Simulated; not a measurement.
# ZrH2 (fluorite): equation of state, part 2 of 2

How stiff is ZrH2 (fluorite)? Energies and pressures are computed at volumes on both sides of the relaxed cell and fitted. The start comes from a prototype table, not from a measured structure.

DFT PBE, scalar-relativistic, plane waves, PAW. The steps go on from the part before.

## Step 6: At 1.070 of the relaxed volume

input.yaml

```yaml
crystal:
  lattice:
    - [0.0, 2.4590948772, 2.4590948772]
    - [2.4590948772, 0.0, 2.4590948772]
    - [2.4590948772, 2.4590948772, 0.0]
  atoms:
    - { symbol: Zr, position: [0.0, 0.0, 0.0] }
    - { symbol: H, position: [0.25, 0.25, 0.25] }
    - { symbol: H, position: [0.75, 0.75, 0.75] }
basis:
  ecutwfc: 420
  ecutrho_ratio: 4
kpoints:
  mp_grid: { grid: [12, 12, 12] }
hamiltonian:
  xc: pbe
scf:
  occupations: { method: gaussian, width: 0.05 }
output:
  forces: true
  stress: true
  eigenvalues: true
```

Run with:

```console
> dft run input.yaml --threads 2 --pin off --max-ram 2662MiB --backend cpu --events-out ev --progress --plain --runs-dir out
```

Output, cut to the lines that bear on the results:

```text
Warning: RAYON_NUM_THREADS=2 ignored (pool sized by the plan → 2); use --threads N
[...]
Pseudopotentials: kind: paw
Pseudopotential: Zr, paw, valence charge 12, recommended cutoff 420 eV (normal), Zr.paw
Pseudopotential: H, paw, valence charge 1, recommended cutoff 420 eV (normal), H.paw
Functional definition: PBE
[...]
Crystal: 3 atoms, lattice volume = 29.741 Å³
Basis set: ecut = 420 eV, 561 PW (Γ), exchange–correlation on 48×48×48 points (8 copies of the dense FFT grid, shifted against one another)
Bands: 11, of which v1, the nominal top of the filled ones, is band 7 counted from 1 (6 counted from 0)
Symmetry: 48 space group operations
Space group: Fm-3m (ITA 225), of the structure as read, at distance tolerance 3.1e-5 Å
k-points: 72 of 1728
[...]
SCF iter   1: F=—  HF=-4217.226812 eV  |F-HF|=—  |Δ(HF+E_count)|=         —  Δρ=2.17e-3  dr2=1.36e-3  ethr=1.77e-3  ⟨swp⟩=5.0  Hψ=4178  notcnv=0
[...]
SCF iter   6: F=-4217.226905 eV  HF=-4217.226905 eV  |F-HF|=2.32e-9  |Δ(HF+E_count)|=   3.87e-7  Δρ=2.72e-6  dr2=7.66e-10  ethr=5.81e-10  ⟨swp⟩=2.7  Hψ=2874  notcnv=0
[...]
SCF converged after 6 iterations
Free energy (F): -4217.226905 eV
[...]
E sigma→0 (E₀):  -4217.225667 eV
Entropy (-TS):   -0.002478 eV (-0.826 meV/atom)
Fermi energy:    11.862396 eV
[...]
--- Forces (eV/Å), atoms counted from 1 ---
  atom   1  Zr    -0.00000000     0.00000000     0.00000000
  atom   2  H     -0.00000000     0.00000000     0.00000000
  atom   3  H     -0.00000000     0.00000000    -0.00000000
[...]
--- Stress (GPa, compression-positive) ---
       -7.953699       0.000000      -0.000000
        0.000000      -7.953699      -0.000000
        0.000000       0.000000      -7.953699
  P = ⅓ Tr σ = -7.9537 GPa (-79.537 kbar)
--- Band table (eV; the first three rows and the last of 72) ---
  k-point 0: bands = ["-37.6097", "-15.4010", "-15.4010", "-15.4010", "2.4823", "10.4439", "11.5548", "11.5548", "11.5548", "13.8959", "13.8959"]
[...]
```

Run time: 0.8 s. Hardware: 2 threads of Arm Neoverse V1, shared host; peak memory 0.3 GiB.

Read off: volume 9.914 Å³/atom, pressure -7.95 GPa, metallic.

## Step 7: Scaling the volume by 1.100

input.yaml: that of step 6 with these lines changed.

```diff
@@ -2,5 +2,5 @@
   lattice:
-    - [0.0, 2.4590948772, 2.4590948772]
-    - [2.4590948772, 0.0, 2.4590948772]
-    - [2.4590948772, 2.4590948772, 0.0]
+    - [0.0, 2.4818655698, 2.4818655698]
+    - [2.4818655698, 0.0, 2.4818655698]
+    - [2.4818655698, 2.4818655698, 0.0]
   atoms:
```

Run with:

```console
> dft run input.yaml --threads 2 --pin off --max-ram 2662MiB --backend cpu --events-out ev --progress --plain --runs-dir out
```

Output, cut to the lines that bear on the results:

```text
Warning: RAYON_NUM_THREADS=2 ignored (pool sized by the plan → 2); use --threads N
[...]
[... 4 set-up lines as earlier in the session ...]
[...]
Crystal: 3 atoms, lattice volume = 30.575 Å³
Basis set: ecut = 420 eV, 609 PW (Γ), exchange–correlation on 48×48×48 points (8 copies of the dense FFT grid, shifted against one another)
Bands: 11, of which v1, the nominal top of the filled ones, is band 7 counted from 1 (6 counted from 0)
[... 2 set-up lines as earlier in the session ...]
k-points: 72 of 1728
[...]
SCF iter   1: F=—  HF=-4217.178350 eV  |F-HF|=—  |Δ(HF+E_count)|=         —  Δρ=2.02e-3  dr2=1.21e-3  ethr=1.77e-3  ⟨swp⟩=5.0  Hψ=4175  notcnv=0
[...]
SCF iter   6: F=-4217.178512 eV  HF=-4217.178512 eV  |F-HF|=2.02e-9  |Δ(HF+E_count)|=   4.07e-7  Δρ=2.67e-6  dr2=9.35e-10  ethr=5.97e-10  ⟨swp⟩=2.9  Hψ=2913  notcnv=0
[...]
SCF converged after 6 iterations
Free energy (F): -4217.178512 eV
[...]
E sigma→0 (E₀):  -4217.177231 eV
Entropy (-TS):   -0.002561 eV (-0.854 meV/atom)
Fermi energy:    11.483310 eV
[...]
--- Forces (eV/Å), atoms counted from 1 ---
  atom   1  Zr    -0.00000000     0.00000000    -0.00000000
  atom   2  H      0.00000000     0.00000000     0.00000000
  atom   3  H      0.00000000     0.00000000     0.00000000
[...]
--- Stress (GPa, compression-positive) ---
      -10.577090      -0.000000       0.000000
       -0.000000     -10.577090      -0.000000
        0.000000      -0.000000     -10.577090
  P = ⅓ Tr σ = -10.5771 GPa (-105.771 kbar)
--- Band table (eV; the first three rows and the last of 72) ---
  k-point 0: bands = ["-38.0561", "-15.8597", "-15.8597", "-15.8597", "2.2258", "10.0793", "11.1847", "11.1847", "11.1847", "13.4407", "13.4407"]
[...]
```

Run time: 0.82 s. Hardware: 2 threads of Arm Neoverse V1, shared host; peak memory 0.3 GiB.

Result: volume 10.192 Å³/atom, pressure -10.58 GPa, no gap.

## Step 8: At 0.945 of the relaxed volume

input.yaml: that of step 7 with these lines changed.

```diff
@@ -2,5 +2,5 @@
   lattice:
-    - [0.0, 2.4818655698, 2.4818655698]
-    - [2.4818655698, 0.0, 2.4818655698]
-    - [2.4818655698, 2.4818655698, 0.0]
+    - [0.0, 2.3593441539, 2.3593441539]
+    - [2.3593441539, 0.0, 2.3593441539]
+    - [2.3593441539, 2.3593441539, 0.0]
   atoms:
```

Run with:

```console
> dft run input.yaml --threads 2 --pin off --max-ram 2662MiB --backend cpu --events-out ev --progress --plain --runs-dir out
```

Output, cut to the lines that bear on the results:

```text
Warning: RAYON_NUM_THREADS=2 ignored (pool sized by the plan → 2); use --threads N
[...]
[... 4 set-up lines as earlier in the session ...]
[...]
Crystal: 3 atoms, lattice volume = 26.267 Å³
Basis set: ecut = 420 eV, 531 PW (Γ), exchange–correlation on 48×48×48 points (8 copies of the dense FFT grid, shifted against one another)
Bands: 11, of which v1, the nominal top of the filled ones, is band 7 counted from 1 (6 counted from 0)
[... 2 set-up lines as earlier in the session ...]
k-points: 72 of 1728
[...]
SCF iter   1: F=—  HF=-4217.240467 eV  |F-HF|=—  |Δ(HF+E_count)|=         —  Δρ=2.57e-3  dr2=1.61e-3  ethr=1.77e-3  ⟨swp⟩=5.1  Hψ=4184  notcnv=0
[...]
SCF iter   6: F=-4217.240667 eV  HF=-4217.240667 eV  |F-HF|=1.17e-9  |Δ(HF+E_count)|=   2.36e-7  Δρ=2.27e-6  dr2=4.25e-10  ethr=3.27e-10  ⟨swp⟩=2.1  Hψ=2851  notcnv=0
[...]
SCF converged after 6 iterations
Free energy (F): -4217.240667 eV
[...]
E sigma→0 (E₀):  -4217.239613 eV
Entropy (-TS):   -0.002108 eV (-0.703 meV/atom)
Fermi energy:    13.668145 eV
[...]
--- Forces (eV/Å), atoms counted from 1 ---
  atom   1  Zr    -0.00000000     0.00000000     0.00000000
  atom   2  H     -0.00000000     0.00000000    -0.00000000
  atom   3  H     -0.00000000     0.00000000    -0.00000000
[...]
--- Stress (GPa, compression-positive) ---
        8.368704       0.000000      -0.000000
       -0.000000       8.368704      -0.000000
       -0.000000      -0.000000       8.368704
  P = ⅓ Tr σ = 8.3687 GPa (83.687 kbar)
--- Band table (eV; the first three rows and the last of 72) ---
  k-point 0: bands = ["-35.5029", "-13.2138", "-13.2138", "-13.2138", "3.7639", "12.1774", "13.3162", "13.3162", "13.3162", "16.0678", "16.0678"]
[...]
```

Wall time 0.78 s (2 threads of Arm Neoverse V1, shared host); peak memory 0.29 GiB.

This gives: volume 8.756 Å³/atom, pressure 8.37 GPa, metallic.

## Step 9: The fit

Energies have the smearing extrapolated to zero and count from the lowest point.

| volume (Å³/atom) | energy (meV/atom) | pressure (GPa) | gap (eV) |
| --- | --- | --- | --- |
| 8.756 | 12.55 | 8.37 | metal |
| 8.895 | 6.41 | 5.83 | metal |
| 9.080 | 1.50 | 2.73 | metal |
| 9.265 | 0.00 | -0.07 | metal |
| 9.450 | 1.58 | -2.61 | metal |
| 9.636 | 5.96 | -4.91 | metal |
| 9.914 | 17.20 | -7.95 | metal |
| 10.192 | 33.34 | -10.58 | metal |

volume (Å³/atom), energy (meV/atom) and a bar:
```
     8.76       12.5 ###########
     8.89        6.4 ######
     9.08        1.5 #
     9.27        0.0 
     9.45        1.6 #
     9.64        6.0 #####
     9.91       17.2 ###############
    10.19       33.3 ##############################
```

## Step 10: Outcome

This closing draws on all 2 parts.

| quantity | value |
| --- | --- |
| V0 | 9.259 Å³/atom |
| B0 | 134 GPa |
| B0′ | 4.0 |
| scatter of the fit | 0.002 meV/atom |

The fitted minimum lies at 9.26 Å³/atom, and the bulk modulus is 134 GPa. One per cent of compression takes about 1.3 GPa. These are values at 0 K without zero-point motion.
